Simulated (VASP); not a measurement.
## VASP 6.6.1 run: Mg2Ge

INCAR

```
EDIFF = 0.0001
NBANDS = 16
LCHARG = .FALSE.
LREAL = .FALSE.
SIGMA = 0.02
ISMEAR = -1
NELMIN = 4
GGA = PE
NSW = 0
ISIF = 2
PREC = Accurate
NELM = 79
LWAVE = .FALSE.
IBRION = -1
ENCUT = 520
LASPH = .TRUE.
```

KPOINTS

```
KPOINTS created by Atomic Simulation Environment
0
Gamma
8 8 8
0 0 0
```

POSCAR

```
Ge Mg
 1.0000000000000000
    -0.0000000000000000    3.1831012373925400    3.1831012373925400
     3.1831012373925400   -0.0000000000000000    3.1831012373925400
     3.1831012373925400    3.1831012373925400    0.0000000000000000
 Ge  Mg
   1   2
Cartesian
 -0.0000000000000000  0.0000000000000000  0.0000000000000000
  1.5915506186962700  1.5915506186962700  1.5915506186962700
  4.7746518560888083  4.7746518560888083  4.7746518560888083
```

The recommended PBE PAW datasets give the neutral cell 18 valence electrons.

Command

```
mpirun -np 1 vasp_std
```

OSZICAR

```
N       E                     dE             d eps       ncg     rms          rms(c)
DAV:   1     0.874899145507E+02    0.87490E+02   -0.88856E+03   984   0.192E+03
DAV:   2     0.290286692901E+01   -0.84587E+02   -0.81442E+02  1000   0.429E+02
DAV:   3    -0.849721878986E+01   -0.11400E+02   -0.11358E+02  1168   0.886E+01
DAV:   4    -0.882353829146E+01   -0.32632E+00   -0.32628E+00  1104   0.158E+01
DAV:   5    -0.883045500524E+01   -0.69167E-02   -0.69166E-02  1216   0.246E+00    0.326E+00
DAV:   6    -0.843268580267E+01    0.39777E+00   -0.44369E-01  1144   0.353E+00    0.170E+00
DAV:   7    -0.835126646800E+01    0.81419E-01   -0.24903E-01  1128   0.307E+00    0.542E-01
DAV:   8    -0.835232997123E+01   -0.10635E-02   -0.19861E-02  1208   0.202E+00    0.125E-01
DAV:   9    -0.835216725868E+01    0.16271E-03   -0.16015E-03  1200   0.662E-01    0.308E-02
DAV:  10    -0.835218689838E+01   -0.19640E-04   -0.84420E-05   808   0.604E-02
   1 F= -.83521869E+01 E0= -.83521545E+01  d E =-.648034E-04
```

Standard output (part)

```
POSCAR found type information on POSCAR GeMg
 POSCAR found :  2 types and       3 ions
 LDA part: xc-table for (Slater+PW92), standard interpolation
 POSCAR, INCAR and KPOINTS ok, starting setup
 WAVECAR not read
 entering main loop
```

From OUTCAR

```
k-points           NKPTS =     29   k-points in BZ     NKDIM =     29   number of bands    NBANDS=     16

   NELECT =      18.0000    total number of electrons

   dimension x,y,z NGX =    36 NGY =   36 NGZ =   36
   dimension x,y,z NGXF=    72 NGYF=   72 NGZF=   72

  energy-cutoff  :      520.00
  volume of cell :       64.50
      direct lattice vectors                 reciprocal lattice vectors
     0.000000000  3.183101237  3.183101237    -0.157079515  0.157079515  0.157079515
     3.183101237  0.000000000  3.183101237     0.157079515 -0.157079515  0.157079515
     3.183101237  3.183101237  0.000000000     0.157079515  0.157079515 -0.157079515

 k-points in reciprocal lattice and weights: KPOINTS created by Atomic Simulation Env
   0.00000000  0.00000000  0.00000000       0.002
   0.12500000  0.00000000  0.00000000       0.016
   0.25000000  0.00000000  0.00000000       0.016
   0.37500000  0.00000000  0.00000000       0.016
   0.50000000  0.00000000  0.00000000       0.008
   0.12500000  0.12500000  0.00000000       0.012
   0.25000000  0.12500000  0.00000000       0.047
   0.37500000  0.12500000  0.00000000       0.047
   ...

 E-fermi :   3.6444

 k-point     1 :       0.0000    0.0000    0.0000
  band No.  band energies     occupation
      1     -20.1135      2.00000
      2     -20.1135      2.00000
      3     -20.1135      2.00000
      4     -20.0951      2.00000
      5     -20.0951      2.00000
      6      -6.2065      2.00000
      7       3.5751      1.93936
      8       3.5751      1.93934
      9       3.5751      1.93934
     10       4.6625      0.00000
     11       6.4143      0.00000
     12       6.4143      0.00000
     13       6.4143      0.00000
     14       9.6977      0.00000
     15       9.6977      0.00000
     16       9.7936      0.00000

 k-point     2 :       0.1250    0.0000    0.0000
  band No.  band energies     occupation
      1     -20.1135      2.00000
      2     -20.1133      2.00000
      3     -20.1133      2.00000
      4     -20.0951      2.00000
      5     -20.0951      2.00000
      6      -6.0759      2.00000
      7       2.2312      2.00000
      8       3.4172      1.99998
      9       3.4172      1.99998
     10       5.2588      0.00000
     11       6.6925      0.00000
     12       6.6925      0.00000
     13       6.8990      0.00000
     14       8.8999      0.00000
     15       8.8999      0.00000
     16      10.1107      0.00000

 k-point     3 :       0.2500    0.0000    0.0000
  band No.  band energies     occupation
      1     -20.1134      2.00000
      2     -20.1129      2.00000
      3     -20.1129      2.00000
      4     -20.0950      2.00000
      5     -20.0950      2.00000
      6      -5.7103      2.00000
      7       0.5644      2.00000
      8       3.1284      2.00000
      9       3.1284      2.00000
     10       5.0130      0.00000
     11       6.8480      0.00000
     12       6.8480      0.00000
     13       8.3941      0.00000
     14       8.8695      0.00000
     15       8.8695      0.00000
     16       9.5172      0.00000

 ...

  Total        0.4201665      0.4201665      0.4201665      0.0000000      0.0000000     -0.0000000
  in kB       10.4363981     10.4363981     10.4363981      0.0000000      0.0000000     -0.0000000
  external PRESSURE =      10.4363981 kB  Pullay stress =       0.0000000 kB

 POSITION                                       TOTAL-FORCE (eV/Angst)
 -----------------------------------------------------------------------------------
      0.00000      0.00000      0.00000        -0.000000     -0.000000     -0.000000
      1.59155      1.59155      1.59155         0.000000      0.000000      0.000000
      4.77465      4.77465      4.77465        -0.000000     -0.000000     -0.000000
 -----------------------------------------------------------------------------------
    total drift:                               -0.000000      0.000000      0.000000

  FREE ENERGIE OF THE ION-ELECTRON SYSTEM (eV)
  ---------------------------------------------------
  free  energy   TOTEN  =        -8.3521868984 eV

  energy  without entropy=       -8.3521220950  energy(sigma->0) =       -8.35215450
```

It converged. Results: gap between bands v and c on the k mesh 0.14 eV; least direct gap on the k mesh 1.09 eV; pressure 1.0 GPa. Band v is the last that the valence electrons fill when counted band by band, and c is the next.

On sound settings PBE gives a gap of 0.14 eV on its mesh and a pressure of 1.2 GPa for the intended cell.

The run took about 22 s on one core of a shared host (Intel Xeon Platinum 8488C) and held 0.21 GiB at most.
